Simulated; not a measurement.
## 119Sn Mössbauer parameters in SnSe under strain

Cell: a COD entry, relaxed with PBE at fixed cell and then changed (z compressed by 2 %, ions relaxed).

```
Sn Se
1.0
     0.00000    3.01000    2.94980
     3.01000    0.00000    2.94980
     3.01000    3.01000    0.00000
Sn Se
1 1
Direct
  0.00000 0.00000 0.00000
  0.50000 0.50000 0.50000
```

Atoms are numbered from 1 in the order listed; like atoms form one site, named after its first atom.

Method: Kohn–Sham DFT, PBE, plane waves and PAW, scalar-relativistic, 420 eV cutoff, Γ-centred 13×13×13 k-points, Fermi–Dirac smearing 0.02 eV.

Isomer shifts (against SnO₂) follow from the electron density at the nucleus, δ = α(ρ − ρ₀), with α = 0.099 mm s⁻¹ a₀³ and ρ₀ = 183191.44 a₀⁻³ from a line fitted to 8 measured compounds at this level of theory (rms miss 0.12 mm/s). ΔE_Q = ½eQV_zz(1 + η²/3)^½ with Q = -0.132 b for the 23.9 keV state.

(1) Where do the absorption lines lie?

## Answers

(1) Sn (1 atom a cell): δ = 3.64, |ΔE_Q| = 0.25 mm/s, a doublet too narrow to resolve, seen as one line at 3.64 mm/s.

Without spin–orbit coupling (the program notes it for Sn) the gradients can shift by some per cent, and by up to a factor of two, as the program warns. With a gap of 0.3 eV on this mesh, the gradients can still move by some per cent as the k-mesh gets denser. Shifts outside the range of the fitted compounds (-0.5 to 3.2 mm/s for Sn) are extrapolations.

The run behind this (2 atoms in its input) took 7.4 s of wall time on one thread of Intel Xeon 6975P-C (Granite Rapids), with a peak memory of 0.58 GiB. The command was `dft run input.yaml --threads 1 --pin off --max-ram 3072MiB --backend cpu --events-out ev --progress --plain --runs-dir out`. The host was shared with other jobs. The program was a development build.
